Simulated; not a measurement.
Method: DFT PBE, scalar-relativistic, plane waves, PAW. The screen uses 420 eV, coarse Γ-centred meshes (up to 0.6 Å⁻¹ on the start cell), Gaussian smearing of 0.2 eV, tolerances of 0.08 eV/Å and 0.8 GPa and 16 steps at most, with the symmetry of each start kept. No spin polarisation. Energies are free energies per atom, good to about 0.1 eV/atom between metallic cells, end volumes are rough, and groups of ends are read at 0.1 Å.

Two trial cells of CdSe4, not yet relaxed:

A.

```xyz
5
Lattice="-3.0974 3.0974 4.1341 3.0974 -3.0974 4.1341 3.0974 3.0974 -4.1341" Properties=species:S:1:pos:R:3 pbc="T T T"
Cd    0.0000    0.0000    0.0933
Se    1.3614    1.3614    1.2222
Se    1.7361    1.7361    5.3563
Se    1.7361   -1.7361    5.3563
Se   -1.7361    1.7361    5.3563
```

B.

```xyz
5
Lattice="-2.7000 2.7000 4.4750 2.7000 -2.7000 4.4750 2.7000 2.7000 -4.4750" Properties=species:S:1:pos:R:3 pbc="T T T"
Cd    0.0000    0.0000    0.0000
Se    0.0000    0.0000    2.6850
Se    0.0000    0.0000    6.2650
Se    0.0000    2.7000    0.0000
Se    2.7000    0.0000    0.0000
```

Problem. Compare their energies before and after the relaxation.

Solution. As given, B is lower by 0.79 eV/atom. Relaxed, A is lower by 0.21 eV/atom, so the order turns round. A goes from I4mm at 31.7 Å³/atom to I4/mmm at 27.4 Å³/atom and gains 1.18 eV/atom. B goes from I4/mmm at 26.1 Å³/atom to I4/mmm at 24.4 Å³/atom and gains 0.18 eV/atom. The closest pair in A goes from Cd–Se at 2.23 Å to Se–Se at 2.77 Å. The closest pair in B goes from Cd–Se at 2.68 Å to Se–Se at 2.59 Å. At the end: counting Se atoms around Cd (those within 1.25 times the shortest such distance or 1.15 times the sum of covalent radii, 1.27 where that leaves under three), A has Cd 8 and B has Cd 6. B holds Se–Se pairs (shortest 2.59 Å); in A the shortest Se–Se distance is 2.77 Å, near bonding range too.

Timing: of two of the runs behind this (PBE cell relaxation; inputs of 5 atoms), the shorter needed 9.7 s of wall time and the longer 19 s, on one thread of AMD EPYC 9R45 (Zen 5). Launch command: `dft run input.yaml --threads 1 --pin off --max-ram 2560MiB --backend cpu --events-out ev --progress --plain --runs-dir out`. The hosts were shared with other jobs. The program was a development build.
